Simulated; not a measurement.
LuBi: frozen-core PAW against all-electron methods

```
Lu Bi
1.0
     5.29739    0.00000    0.00000
    -2.64870    4.58768    0.00000
     0.00000    0.00000    6.17396
Lu Bi
2 2
Direct
  0.33333 0.66667 0.93800
  0.66667 0.33333 0.43800
  0.33333 0.66667 0.43800
  0.66667 0.33333 0.93800
```

Atom numbers follow the list: Lu1, Lu2, Bi3, Bi4.

The cell was built from the wurtzite type and relaxed in the same program, and has space group P6_3/mmc; it needn't be a known or the stable phase. The relaxation left the symmetry of that type.

No spin–orbit coupling, which matters for the heavy atoms here.

Levels of theory: DFT, PBE, PAW with the program's default frozen-core files, scalar-relativistic; DFT, PBE, all-electron PAW with datasets made for the crystal, scalar-relativistic; DFT, PBE, all-electron LAPW, scalar-relativistic.

For PAW: a Γ-centred 9×9×5 k mesh, Fermi–Dirac smearing of 0.05 eV, cutoff 420 eV, no spin polarisation. The crystal-made all-electron datasets (AE datasets) take a cutoff of 340 eV at this cell. LAPW targets a basis error of 1 meV/atom. The runs share mesh, smearing and spin set-up. Plane-wave (PAW) pressures include the program's estimate of the Pulay term.

Stress and pressure are positive in compression.

Spin–orbit coupling is left out, which moves gradients at and beside heavy atoms by some per cent and at worst by a factor of two.

In a metal, gradients converge slowly with the k mesh: the values move by tens of per cent from one mesh to another, at times in sign, so only the comparison on one mesh counts.

Levels count from the Fermi level.

```tsv
quantity	PAW	AE datasets	LAPW
pressure (GPa)	0.01	0.02	0.02
highest filled level at M (eV)	-0.518	-0.518	-0.518
lowest empty level at M (eV)	0.399	0.399	0.399
highest filled level at L (eV)	-1.696	-1.696	-1.696
lowest empty level at L (eV)	1.065	1.065	1.065
highest filled level at A (eV)	-2.176	-2.176	-2.176
lowest empty level at A (eV)	1.655	1.655	1.655
field gradient Vzz at Lu1 (10²¹ V/m²)	-9.21	-9.45	–
field gradient Vzz at Bi3 (10²¹ V/m²)	-2.19	-2.19	–
```

PAW's pressure differs from the LAPW value by about 0.01 GPa or less.

Run times: 3 timed runs behind this (inputs of 4 atoms) took 70 s to 2.7 min of wall time each, on one thread of Arm Neoverse V2. Launch command: `dft run input.yaml --threads 1 --pin off --max-ram 4096MiB --backend cpu --events-out ev --progress --plain --runs-dir out`. The hosts were shared, so the times are rough. The program was a development build.
